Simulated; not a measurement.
## LuPO4: O-17 NMR of the central transition

Cell: an entry of the Crystallography Open Database (COD) (listed for 1173 K), ions relaxed with PBE at fixed cell.

```cif
data_LuPO4
_symmetry_space_group_name_H-M 'I4_1/amd:1'
_symmetry_Int_Tables_number 141
_cell_length_a 6.8249
_cell_length_b 6.8249
_cell_length_c 5.9932
_cell_angle_alpha 90.000
_cell_angle_beta 90.000
_cell_angle_gamma 90.000
loop_
_atom_site_label
_atom_site_type_symbol
_atom_site_symmetry_multiplicity
_atom_site_Wyckoff_symbol
_atom_site_fract_x
_atom_site_fract_y
_atom_site_fract_z
Lu Lu 4 a 0.0000 0.5000 0.2500
P P 4 b 0.0000 0.0000 0.5000
O O 16 h 0.0000 0.1769 0.3372
```

One atom of each set is listed; the run and its k-mesh use a cell of 12 atoms with edges of 5.68, 5.68, 5.68 Å.

The numbers come from a DFT calculation (r2SCAN, plane waves and PAW, scalar-relativistic, 500 eV cutoff, Γ-centred 5×5×5 k-points, Fermi–Dirac smearing 0.02 eV).

O-17 has I = 5/2 and Q = -25.58 mb (Pyykkö 2018); at 7.05 T its Larmor frequency is ν₀ = 40.7 MHz. Only the quadrupole interaction is simulated: positions count from each site's isotropic chemical shift, and shift anisotropy, dipolar and J coupling are left out.

Simulated pattern of one O site (static powder, Gaussian broadening 2 kHz):

(offset (kHz), height): (-22.15, 1), (-21.25, 6), (-20.35, 22), (-19.46, 45), (-18.56, 58), (-17.67, 64), (-16.77, 69), (-15.87, 78), (-14.98, 91), (-14.08, 100), (-13.19, 94), (-12.29, 80), (-11.39, 70), (-10.50, 64), (-9.60, 61), (-8.71, 58), (-7.81, 56), (-6.91, 54), (-6.02, 53), (-5.12, 52), (-4.23, 51), (-3.33, 51), (-2.43, 50), (-1.54, 50), (-0.64, 48), (0.25, 44), (1.15, 42), (2.05, 42), (2.94, 44), (3.84, 46), (4.73, 50), (5.63, 56), (6.53, 66), (7.42, 82), (8.32, 93), (9.21, 82), (10.11, 54), (11.01, 25), (11.90, 6), (12.80, 1)

Q: Which |C_Q| and η does the pattern imply?

A: The pattern spans 30.9 kHz before broadening and its centre of gravity is at -5.17 kHz, which fixes P_Q; the places of the horns and steps fix η. That gives P_Q = 5.92 MHz, |C_Q| = 5.89 MHz and η = 0.18. The sign of C_Q can't be read from the pattern.

At O V_zz points along its shortest bond, to P (within 4°).

At this cell the principal stresses reach 5 GPa in size with r2SCAN, which can matter for small gradients. The largest force is 0.5 eV/Å, so the atoms aren't at the calculated equilibrium and relaxing them would move these values. Without spin–orbit coupling the gradients at and beside Lu can be off by some per cent, at some sites by more.

The run behind this (12 atoms in its input) took 36 s of wall time on one thread of Arm Neoverse V1. Command: `dft run input.yaml --threads 1 --pin off --max-ram 2560MiB --backend cpu --events-out ev --progress --plain --runs-dir out`. The host was shared with other jobs. The program was a development build.
